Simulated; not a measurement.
Input file of a DFT run on ReF3 with the program:

```yaml
crystal:
  lattice:
    - [4.0727436752, 0.0, 0.0]
    - [0.0, 4.0727436752, 0.0]
    - [0.0, 0.0, 4.0727436752]
  atoms:
    - { symbol: Re, position: [0.0, 0.0, 0.0], spin: 1.13 }
    - { symbol: F, position: [0.5, 0.0, 0.0] }
    - { symbol: F, position: [0.0, 0.0, 0.5049106945] }
    - { symbol: F, position: [0.0, 0.5, 0.0] }
basis:
  ecutwfc: 420
  ecutrho_ratio: 4
kpoints:
  mp_grid: { grid: [10, 10, 10] }
hamiltonian:
  xc: pbe
scf:
  occupations: { method: gaussian, width: 0.05 }
  lower_state_search: "off"
output:
  forces: true
  stress: true
  eigenvalues: true
  populations: true
  write_density: true
  write_potential: true
  elf: true
  volumetric_format: npy
magnetization:
  spin_polarized: true
checkpoint:
  read: start.run
```

Launched as:
```sh
dft run input.yaml --threads 2 --pin off --max-ram 2662MiB --backend cpu --events-out ev --progress --plain --runs-dir out
```

The folder start.run holds the converged state of an earlier run on the same cell; the run starts from that state's density and uses only the symmetry operations that the state has.

The cell came from substitution into a structure type; whether the compound takes it is for experiment to say. The ideal cubic cell shuts out tilts of the octahedra, which such structures often take.

Task: About how long does the run take on 2 threads of Arm Neoverse V2, with other jobs on the host, and how much memory does it need?

Result: About 25 s, with a peak of 0.58 GiB.

Output, machine lines left out:

```
Pseudopotentials: kind: paw
Pseudopotential: Re, paw, valence charge 15, recommended cutoff 420 eV (normal), Re.paw
Pseudopotential: F, paw, valence charge 7, recommended cutoff 420 eV (normal), F.paw
Crystal: 4 atoms, lattice volume = 67.556 Å³
Basis set: ecut = 420 eV, 1357 PW (Γ), exchange–correlation on 60×60×60 points (8 copies of the dense FFT grid, shifted against one another)
Bands: 23, of which v1, the nominal top of the filled ones, is band 18 counted from 1 (17 counted from 0)
Symmetry: 8 space group operations
Space group: P4mm (ITA 99), of the structure as read, at distance tolerance 4.1e-5 Å
Magnetic group: BNS 99.163 (UNI 823), of the structure as read, at distance tolerance 4.1e-5 Å
k-points: 126 of 1000 (time reversal used)
Initial density: read from a saved state, or passed on in memory by an earlier SCF of this step, an earlier step, the calling program or the single point that the run made first, carried with its atoms to this geometry
Starting moments: Σ|m| = 1.13 μB on 1 of 4 sites; this step starts from the density that it was given
Initial wavefunctions: pseudopotential atomic-orbital guess
Functional: x = pbe(κ = 0.804, μ = 0.21951), c = pbe(β = 0.06672)
iter 1 solved again at ethr=1.36e-6 eV; its pass at ethr=3.10e-3 eV (dr2=4.89e-4 eV) is discarded
```

SCF trace (energy estimate counted from the last row):
| iteration | ΔE (eV) | density residual (eV) | M (μB) |
| --- | --- | --- | --- |
| 1 | 5.2e-04 | 4.79e-4 | 2.000 |
| 2 | 2.7e-04 | 2.34e-4 | 2.000 |
| 3 | -5.0e-06 | 2.21e-6 | 2.000 |
| 4 | 0.000 | 7.57e-7 | 2.000 |
| 5 | 0.000 | 3.63e-8 | 2.000 |
| 6 | 0.000 | 3.80e-9 | 2.000 |
| 7 | 0.000 | 3.16e-9 | 2.000 |

```
SCF 1 converged in 7 iterations: F = -13290.410434 eV  dr2 = 3.16e-9
SCF converged after 7 iterations
Magnetization: 1.9999 μB (19.0000 up, 17.0000 down)
Absolute magnetization: 2.0218 μB (∫|ρ↑−ρ↓|, with the PAW one-centre terms)
Per-site moments (μB) at R_I (Å): [(1.01087, 0.83175), (0.09016, 0.84000), (0.08991, 0.83175), (0.09016, 0.84000)]
Free energy (F): -13290.410434 eV
E sigma→0 (E₀):  -13290.408812 eV
Entropy (-TS):   -0.003244 eV (-0.811 meV/atom)
Fermi energy:    6.573794 eV
--- Per-component energies (eV) ---
  E_band       = -482.837221
  E_kinetic    = 1153.971364
  E_local      = -4123.344187  (includes V_loc(G=0)·N_el)
  E_nonlocal   = 275.185759
  E_hartree    = 1577.845201
  E_xc         = -636.871715
  E_vxc        = -602.479766  (∫ρ·V_xc dr)
  E_paw        = -9261.915438  (= ΣΔE_a)
  E_vpaw       = -341.866103  (= ΣTr[D̂ρ^β])
  E_aug_tail   = 0.006212  (compensation charges beyond the density's cutoff)
  E_ewald      = -2275.284384
  E_smearing   = -0.003244  (= −TS)
--- Forces (eV/Å), atoms counted from 1 ---
  atom   1  Re     0.00000000     0.00000000     0.32708823
  atom   2  F      0.00000000     0.00000000     0.00698865
  atom   3  F      0.00000000     0.00000000    -0.34101295
  atom   4  F      0.00000000     0.00000000     0.00698865
--- Stress (GPa, compression-positive) ---
        0.007123       0.000000       0.000000
        0.000000       0.007123       0.000000
        0.000000       0.000000       0.116382
  P = ⅓ Tr σ = 0.0435 GPa (0.435 kbar)
--- Löwdin populations: 4 sites ---
  site symbol       q [e]    m [muB]
     0     Re     13.5384     1.6948
     1      F      7.4472     0.0918
     2      F      7.4468     0.0920
     3      F      7.4472     0.0918
```

In short (PBE): pressure 0.0 GPa, gap on the mesh zero (metallic), site spin moments Re 1.01; F 0.09 μB, largest force component 0.341 eV/Å.

Absolute energies hang on the potentials; compare differences alone.

Scalar-relativistic only: spin–orbit splittings of the heavy atoms' levels are missing. The program warned that the potential is rough where the density is thin (voids or gaps), so long spacings are poorly fixed. Site moments are of spin, integrated over atomic spheres. Compounds of this kind are often insulators, so the metal found may come from the functional, which lacks a U or exact exchange, or from the structure.
